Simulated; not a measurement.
**GeAt₂ (space group P-3m1, from a cell of GeI2)**

Level of theory: DFT, PBEsol, scalar-relativistic, no spin polarisation; plane waves to 600 eV with PAW datasets, 6×6×4 k-mesh, Gaussian smearing of 0.05 eV. The datasets are the program's generated set soft_2.

```xyz
3
Lattice="4.2876 0.0000 0.0000 -2.1438 3.7132 0.0000 0.0000 0.0000 6.9365" Properties=species:S:1:pos:R:3 pbc="T T T"
Ge    0.0000    0.0000    0.0000
At    0.0000    2.4754    1.7989
At    2.1438    1.2377    5.1376
```

The cell came from substitution into a structure type; whether the compound takes it is for experiment to say.

The cell is relaxed to zero pressure at this level.

The cell has space group P-3m1 (read at 0.01 Å). In it the stress is 0.01, 0.01, 0.01, 0.00, 0.00, 0.00 GPa and the largest force component 0.000 eV/Å. Each change below starts from this cell, without further relaxation. Stress is in GPa, positive in compression, in the order xx, yy, zz, yz, xz, xy; energies are counted from the cell above.

Task: What happens when atom 3 (At) is moved by 0.20 Å along x?

Result: The energy changes by 40.0 meV per cell, and the force on it along the shift is -0.400 eV/Å (−F/u = 2.00 eV/Å²). Stress: 0.24, 0.10, 0.33, -0.22, 1.56, -0.79. The gap on the mesh goes from 1.10 eV to 1.03 eV.
```
atom  Fx (eV/Å)      Fy      Fz
 Ge1      0.138  -0.036   0.080
 At2      0.262  -0.020   0.011
 At3     -0.400   0.056  -0.091
```
In a harmonic crystal the energy would rise by −½F·u = ½ × 2.00 × 0.20² eV = 40.0 meV, which matches.

Task: What stress follows from an engineering strain of 1 % in xx, atoms carried along?

Result: -0.54, -0.12, -0.22, 0.15, 0.00, 0.00 GPa; the energy changes by 1.8 meV per cell.
| atom | Fx (eV/Å) | Fy | Fz |
| --- | --- | --- | --- |
| Ge1 | 0.000 | 0.000 | 0.000 |
| At2 | 0.000 | 0.026 | -0.037 |
| At3 | 0.000 | -0.026 | 0.037 |
The change of the stress over the strain gives a clamped-atom stiffness of about 55 GPa for this component, a secant value that lies under the elastic constant in tension and over it in compression, by several per cent for each per cent of strain.
In a harmonic crystal the energy would rise by V(½Cε² − σ₀ε), with σ₀ the stress of the unstrained cell, = 1.8 meV, which matches.

Kohn–Sham gaps of semilocal functionals lie under measured ones, often by a third or more. Scalar-relativistic only: spin–orbit splittings of the heavy atoms' levels are missing. The cutoff lies a little under the one recommended for one of the datasets.

Run times: 3 timed runs behind this (PBEsol single point; inputs of 3 atoms) took 4.7 to 17 s of wall time each, on 4 threads (processor not recorded). The program was a development build.
